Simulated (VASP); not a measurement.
# WS2 in VASP: notebook

One slab, WS2, is run at these levels: PBE; tasks: single point.

All numbers are computed with VASP 6.6.1; they aren't measurements. Logs are shortened: lines on timing, memory, paths and dates and some standing lists are left out, and cuts for length are marked.

### Step 1. The structure

The cell holds a slab with vacuum, 3 atoms: a = 3.180 Å, b = 3.180 Å, c = 30.833 Å, α = 90.00°, β = 90.00°, γ = 120.00°.

The cell was built by a generator and needn't be a form met in nature.

### Step 2. Single point, PBE

The input, INCAR:

```
  PREC = Accurate
  ENCUT = 520
  EDIFF = 1E-6
  ISMEAR = 0
  SIGMA = 0.01
  LREAL = F
  LASPH = T
  NELM = 80
  ALGO = Normal
  ISIF = 2
  LWAVE = F
  LCHARG = F
  LDIPOL = T
  IDIPOL = 3
  DIPOL = 0.5 0.5 0.292
  GGA = PE
  NBANDS = 20
```

The input, KPOINTS:

```
regular mesh
0
Gamma
  9 9 1
```

The input, POSCAR:

```
WS2
1.0
    3.1803122840      0.0000000000      0.0000000000
   -1.5901561420      2.7542312299      0.0000000000
    0.0000000000      0.0000000000     30.8325707176
W S
1 2
Direct
    0.3333333333      0.6666666667      0.2918991116
    0.6666666667      0.3333333333      0.3424814132
    0.6666666667      0.3333333333      0.2413168099
```

Potentials or basis: VASP PAW PBE potentials, release 64 (W_sv, S).

Run with:

```console
> cat potpaw_PBE.64/W_sv/POTCAR potpaw_PBE.64/S/POTCAR > POTCAR
> mpirun -np 1 vasp_std > vasp.out
```

OUTCAR:

```text
PREC = Accurate
   ENCUT = 520
   EDIFF = 1E-6
   ISMEAR = 0
   LREAL = F
   LASPH = T
   NELM = 80
   ISIF = 2
   GGA = PE

 ion  position               nearest neighbor table
   1  0.333  0.667  0.292-   2 2.41   2 2.41   2 2.41   3 2.41   3 2.41   3 2.41
   2  0.667  0.333  0.342-   1 2.41   1 2.41   1 2.41
   3  0.667  0.333  0.241-   1 2.41   1 2.41   1 2.41

  LATTYP: Found a hexagonal cell.
 ALAT       =     3.1803122840
 C/A-ratio  =     9.6948248990

  Lattice vectors:

 A1 = (   3.1803122840,   0.0000000000,   0.0000000000)
 A2 = (  -1.5901561420,   2.7542312299,   0.0000000000)
 A3 = (   0.0000000000,   0.0000000000,  30.8325707176)

Analysis of symmetry for initial positions (statically):
=====================================================================
 Subroutine PRICEL returns:
 Original cell was already a primitive cell.

 Routine SETGRP: Setting up the symmetry group for a
 hexagonal supercell.

 Subroutine GETGRP returns: Found 12 space group operations
 (whereof  6 operations were pure point group operations)
 out of a pool of 24 trial point group operations.

The static configuration has the point symmetry C_3v.
 The point group associated with its full space group is D_3h.

Analysis of symmetry for dynamics (positions and initial velocities):
=====================================================================
 Subroutine PRICEL returns:
 Original cell was already a primitive cell.

 Routine SETGRP: Setting up the symmetry group for a
 hexagonal supercell.

 Subroutine GETGRP returns: Found 12 space group operations
 (whereof  6 operations were pure point group operations)
 out of a pool of 24 trial point group operations.

The dynamic configuration has the point symmetry C_3v.
 The point group associated with its full space group is D_3h.

 Subroutine INISYM returns: Found 12 space group operations
 (whereof  6 operations are pure point group operations),
 and found     1 'primitive' translations

----------------------------------------------------------------------------------------

                                     Primitive cell

  volume of cell :     270.0722

  direct lattice vectors                    reciprocal lattice vectors
     3.180312284  0.000000000  0.000000000     0.314434531  0.181538861  0.000000000
    -1.590156142  2.754231230  0.000000000     0.000000000  0.363077722  0.000000000
     0.000000000  0.000000000 30.832570718     0.000000000  0.000000000  0.032433235

  length of vectors
[... 71 lines left out ...]
   EDIFF  = 0.1E-05   stopping-criterion for ELM
   LREAL  =      F    real-space projection
[... 7 lines left out ...]
   TEBEG  =    0.0;   TEEND  =   0.0 temperature during run
   PSTRESS=    0.0 pullay stress
   NELECT =      26.0000    total number of electrons
   NUPDOWN=      -1.0000    fix difference up-down
   EMIN   =  10.00;   EMAX   =-10.00  energy-range for DOS
   EFERMI =   0.00;   METHOD = LEGACY
   ISMEAR =     0;   SIGMA  =   0.01  broadening in eV -4-tet -1-fermi 0-gaus
   EFERMI_NEDOS =   21; number of points for ismear=-14 and -15
   IALGO  =     38    algorithm
   IMIX   =      4    mixing-type and parameters
     AMIX     =   0.40;   BMIX     =  1.00
     AMIX_MAG =   1.60;   BMIX_MAG =  1.00
  volume/ion in A,a.u.               =      90.02       607.51
  Fermi-wavevector in a.u.,A,eV,Ry     =   0.750308  1.417876  7.659555  0.562961
  Thomas-Fermi vector in A             =   1.847028
   LORBIT       =      0    0 simple, 1 ext, 2 COOP (PROOUT), +10 PAW based schemes
   GGA     = PE    functional components
   LHFCALC =     F    Hartree Fock is set to
   AEXX    =    0.0000 exact exchange contribution
   IVDW    =     0    specifies the selected vdW correction
   LEPSILON=     F    determine dielectric tensor
   LRPA    =     F    only Hartree local field effects (RPA)
 non-spin polarized calculation
 Gauss-broadening in eV      SIGMA  =   0.01
  energy-cutoff  :      520.00
  volume of cell :      270.07
 maximum number of plane-waves:      7306
 NGX is ok and might be reduce to    24
   NGX = 11   NGY = 11   NGZ =115

 dipolmoment           0.000000      0.000000     -0.000001 electrons x Angstroem

 number of electron      26.0000000 magnetization

 dipolmoment           0.000000      0.000000      0.000001 electrons x Angstroem

 Free energy of the ion-electron system (eV)
  ---------------------------------------------------
  ext. energy  EPLUGINS =         0.00000000
  ---------------------------------------------------
  free energy    TOTEN  =       -23.66907761 eV

  energy without entropy =      -23.66907761  energy(sigma->0) =      -23.66907761

 E-fermi :  -3.0856     XC(G=0):  -2.5367

 val. band max:       -3.2302561991   @ k =   0.3333   0.3333   0.0000
 cond. band min:      -1.4214594122   @ k =   0.3333   0.3333   0.0000
 fundamental gap:      1.8087967869
 Fermi energy:        -3.0856082351

 k-point     1 :       0.0000    0.0000    0.0000
  band No.  band energies     occupation
      1     -77.2383      2.00000
      2     -41.4783      2.00000
      3     -41.3297      2.00000
      4     -41.3297      2.00000
      5     -18.0143      2.00000
      6     -16.3458      2.00000
[... 265 lines left out ...]
     19       3.8736      0.00000
     20       6.1184      0.00000

------------------------ aborting loop because EDIFF is reached ----------------------------------------

 vacuum level on the upper side and lower side of the slab       (xc-potential included)        -0.008        -0.008

  FORCE on cell =-STRESS in cart. coord.  units (eV):
  Direction    XX          YY          ZZ          XY          YZ          ZX
  --------------------------------------------------------------------------------------
  -------------------------------------------------------------------------------------
  Total        0.5252140      0.5252140      0.8598320      0.0000000      0.0000000     -0.0000000
  in kB        3.1157816      3.1157816      5.1008702      0.0000000      0.0000000     -0.0000000
  external PRESSURE =       3.7774778 kB  Pullay stress =       0.0000000 kB

 VOLUME and BASIS-vectors are now :
 -----------------------------------------------------------------------------
  energy-cutoff  :      520.00
  volume of cell :      270.07
      direct lattice vectors                 reciprocal lattice vectors
     3.180312284  0.000000000  0.000000000     0.314434531  0.181538861  0.000000000
    -1.590156142  2.754231230  0.000000000     0.000000000  0.363077722  0.000000000
     0.000000000  0.000000000 30.832570718     0.000000000  0.000000000  0.032433235

 POSITION                                       TOTAL-FORCE (eV/Angst)
 -----------------------------------------------------------------------------------
     -0.00000      1.83615      9.00000        -0.000000     -0.000000     -0.000000
      1.59016      0.91808     10.55958         0.000000      0.000000      0.284436
      1.59016      0.91808      7.44042         0.000000     -0.000000     -0.284436
 -----------------------------------------------------------------------------------
    total drift:                                0.000000      0.000000     -0.000014

  FREE ENERGIE OF THE ION-ELECTRON SYSTEM (eV)
  ---------------------------------------------------
  free  energy   TOTEN  =       -23.6690776124 eV

  energy  without entropy=      -23.6690776124  energy(sigma->0) =      -23.66907761

 vacuum level on the upper side and lower side of the slab         2.462         2.462
```

Wall time 69 s (1 thread of Intel Xeon 6975P-C (Granite Rapids), shared host); peak memory 0.38 GiB.

Results:

| Property | Result |
| --- | --- |
| Free energy | -23.6691 eV |
| Largest force | 0.284 eV/Å |
| Band gap on the k mesh | 1.81 eV, direct |

Forces in eV/Å, atoms in the order of the input:
```
W    0.000  0.000  0.000
S    0.000  0.000  0.284
S    0.000  0.000 -0.284
```

Caveat: spin-orbit coupling is left out, which moves the levels of the heavy elements.

### Step 3. Single point, PBE, non-collinear spin, zero start, spin-orbit coupling

The input, INCAR:

```
ALGO = Normal
DIPOL = 0.5 0.5 0.292
EDIFF = 1E-7
ENCUT = 520
GGA = PE
GGA_COMPAT = False
IDIPOL = 3
ISIF = 2
ISMEAR = 0
LASPH = True
LCHARG = False
LDIPOL = True
LMAXMIX = 4
LNONCOLLINEAR = True
LORBIT = 11
LORBMOM = True
LREAL = False
LSORBIT = True
LWAVE = False
MAGMOM = 0 0 0 0 0 0 0 0 0
NBANDS = 39
NELM = 150
PREC = Accurate
SIGMA = 0.01
```

The input, KPOINTS:

```
k-points
0
Gamma
  9 9 1
```

POSCAR is that of step 2.

Potentials or basis: VASP PAW PBE potentials, release 64 (W_sv, S).

Run with:

```console
> cat potpaw_PBE.64/W_sv/POTCAR potpaw_PBE.64/S/POTCAR > POTCAR
> mpirun -np 1 vasp_ncl > vasp.out
```

It took 12 min on 1 thread of Intel Xeon 6975P-C (Granite Rapids), shared host; peak memory 1 GiB.

It converged, with:

```
Free energy                                           : -24.4263 eV
Largest force                                         : 0.308 eV/Å
Net moment                                            : 0.00 μB per cell
Valence electrons inside the program's atomic spheres : W 12.04; S 3.72
```

Forces on the atoms (eV/Å):
```
W    0.000  0.000  0.000
S    0.000  0.000  0.308
S    0.000  0.000 -0.308
```

Moments on the atoms (μB; x, y, z):
```
W   0.00 0.00 0.00
S   0.00 0.00 0.00
S   0.00 0.00 0.00
```

### Step 4. Single point, PBE

The input, INCAR:

```
PREC     = Accurate       # precision mode
ENCUT    = 520            # plane-wave cutoff, eV
EDIFF    = 1E-6           # SCF threshold, eV
ISMEAR   = 0              # smearing method
SIGMA    = 0.01           # smearing width, eV
LREAL    = F              # projectors in reciprocal space
LASPH    = T              # aspherical terms in the spheres
NELM     = 100            # most SCF steps
ALGO     = Normal         # electronic algorithm
ISIF     = 2              # what is computed and relaxed
LWAVE    = F              # write WAVECAR
LCHARG   = F              # write CHGCAR
LDIPOL   = T            
IDIPOL   = 3            
DIPOL    = 0.5 0.5 0.292
GGA      = PE             # functional
NBANDS   = 20             # bands
```

The input, KPOINTS:

```
Automatic mesh
0
Gamma
  9 9 1
```

POSCAR is that of step 3.

Potentials or basis: VASP PAW PBE potentials, release 64 (W_sv, S).

Run with:

```console
> cat potpaw_PBE.64/W_sv/POTCAR potpaw_PBE.64/S/POTCAR > POTCAR
> mpirun -np 1 vasp_std > vasp.out
```

OUTCAR:

```text
PREC = Accurate
   ENCUT = 520
   EDIFF = 1E-6
   ISMEAR = 0
   LREAL = F
   LASPH = T
   NELM = 100
   ISIF = 2
   GGA = PE

 ion  position               nearest neighbor table
   1  0.333  0.667  0.292-   2 2.41   2 2.41   2 2.41   3 2.41   3 2.41   3 2.41
   2  0.667  0.333  0.342-   1 2.41   1 2.41   1 2.41
   3  0.667  0.333  0.241-   1 2.41   1 2.41   1 2.41

  LATTYP: Found a hexagonal cell.
 ALAT       =     3.1803122840
 C/A-ratio  =     9.6948248990

  Lattice vectors:

[... 463 lines left out ...]
  Direction    XX          YY          ZZ          XY          YZ          ZX
  --------------------------------------------------------------------------------------
  -------------------------------------------------------------------------------------
  Total        0.5252140      0.5252140      0.8598320      0.0000000      0.0000000     -0.0000000
  in kB        3.1157816      3.1157816      5.1008702      0.0000000      0.0000000     -0.0000000
  external PRESSURE =       3.7774778 kB  Pullay stress =       0.0000000 kB

 VOLUME and BASIS-vectors are now :
 -----------------------------------------------------------------------------
  energy-cutoff  :      520.00
  volume of cell :      270.07
      direct lattice vectors                 reciprocal lattice vectors
     3.180312284  0.000000000  0.000000000     0.314434531  0.181538861  0.000000000
    -1.590156142  2.754231230  0.000000000     0.000000000  0.363077722  0.000000000
     0.000000000  0.000000000 30.832570718     0.000000000  0.000000000  0.032433235

 POSITION                                       TOTAL-FORCE (eV/Angst)
 -----------------------------------------------------------------------------------
     -0.00000      1.83615      9.00000        -0.000000     -0.000000     -0.000000
      1.59016      0.91808     10.55958         0.000000      0.000000      0.284436
      1.59016      0.91808      7.44042         0.000000     -0.000000     -0.284436
 -----------------------------------------------------------------------------------
    total drift:                                0.000000      0.000000     -0.000014

  FREE ENERGIE OF THE ION-ELECTRON SYSTEM (eV)
  ---------------------------------------------------
  free  energy   TOTEN  =       -23.6690776124 eV

  energy  without entropy=      -23.6690776124  energy(sigma->0) =      -23.66907761

 vacuum level on the upper side and lower side of the slab         2.462         2.462
```

stdout:

```text
POSCAR found type information on POSCAR W S
 POSCAR found :  2 types and       3 ions
 scaLAPACK will be used
 LDA part: xc-table for (Slater+PW92), standard interpolation
 POSCAR, INCAR and KPOINTS ok, starting setup
 FFT: planning ... GRIDC
 FFT: planning ... GRID_SOFT
 FFT: planning ... GRID
 WAVECAR not read
 entering main loop
```

Run time: 49 s. Hardware: 1 thread of Intel Xeon 6975P-C (Granite Rapids), shared host; peak memory 0.38 GiB.

What came out:

- Free energy: -23.6691 eV
- Largest force: 0.284 eV/Å
- Band gap on the k mesh: 1.81 eV, direct

Forces on the atoms (eV/Å):
```
W    0.000  0.000  0.000
S    0.000  0.000  0.284
S    0.000  0.000 -0.284
```

Caveat: spin-orbit coupling is left out, which moves the levels of the heavy elements. A hybrid or GW would open this gap; PBE tends to underestimate it.
